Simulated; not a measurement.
Computed with an electronic-structure code, DFT PBE, scalar-relativistic, plane waves, PAW. All cells share a 420 eV cutoff and Γ-centred k meshes spaced at most about 0.3 Å⁻¹ (about 0.25 or finer for metals, 2π included). No spin polarisation.

Temperature and zero-point effects are left out.

Two forms of LiAl3O were relaxed alike.

A.

```cif
data_structure
_symmetry_space_group_name_H-M 'P3m1'
_symmetry_Int_Tables_number 156
_cell_length_a 2.8937
_cell_length_b 2.8937
_cell_length_c 9.2676
_cell_angle_alpha 90.000
_cell_angle_beta 90.000
_cell_angle_gamma 120.000
_cell_volume 67.21
loop_
_atom_site_label
_atom_site_type_symbol
_atom_site_symmetry_multiplicity
_atom_site_Wyckoff_symbol
_atom_site_fract_x
_atom_site_fract_y
_atom_site_fract_z
_atom_site_occupancy
Li1 Li 1 a 0.00000 0.00000 0.25049 1
Al1 Al 1 b 0.33333 0.66667 0.99193 1
Al2 Al 1 b 0.33333 0.66667 0.50695 1
Al3 Al 1 c 0.66667 0.33333 0.75053 1
O1 O 1 c 0.66667 0.33333 0.10910 1
```

B.

```cif
data_structure
_symmetry_space_group_name_H-M 'P-3m1'
_symmetry_Int_Tables_number 164
_cell_length_a 2.8503
_cell_length_b 2.8503
_cell_length_c 18.9127
_cell_angle_alpha 90.000
_cell_angle_beta 90.000
_cell_angle_gamma 120.000
_cell_volume 133.07
loop_
_atom_site_label
_atom_site_type_symbol
_atom_site_symmetry_multiplicity
_atom_site_Wyckoff_symbol
_atom_site_fract_x
_atom_site_fract_y
_atom_site_fract_z
_atom_site_occupancy
Li1 Li 2 d 0.66667 0.33333 0.12635 1
Al1 Al 1 a 0.00000 0.00000 0.00000 1
Al2 Al 2 c 0.00000 0.00000 0.74697 1
Al3 Al 2 d 0.66667 0.33333 0.62460 1
Al4 Al 1 b 0.00000 0.00000 0.50000 1
O1 O 2 d 0.33333 0.66667 0.05408 1
```

Question: Which form is favoured at zero pressure, and by what margin per atom?

Answer: B is lower, by 159 meV/atom. A has space group P3m1 (No. 156), 13.4 Å³/atom and no gap on its mesh; B has space group P-3m1 (No. 164), 13.3 Å³/atom and no gap. In A, Li is surrounded by 3 O at 2.12 Å, 6 Li at 2.89 Å and 6 Al at 2.91–2.92 Å; around Al on its first site lie 3 O at 1.99 Å and 9 Al at 2.79–2.89 Å; O has 3 Al at 1.99 Å, 3 Li at 2.12 Å, 6 O at 2.89 Å, 1 Al at 3.32 Å and 3 Al at 3.51 Å; 2 more sites not described. In B, around Li lie 3 O at 2.14 Å, 6 Li at 2.85 Å and 6 Al at 2.90–2.91 Å; Al on a site of symmetry -3m is surrounded by 6 O at 1.94 Å; O has 3 Al at 1.94 Å and 3 Li at 2.14 Å; 3 more sites not described. Both come from invented guesses.

Cells relaxed within their symmetry can be saddle points.
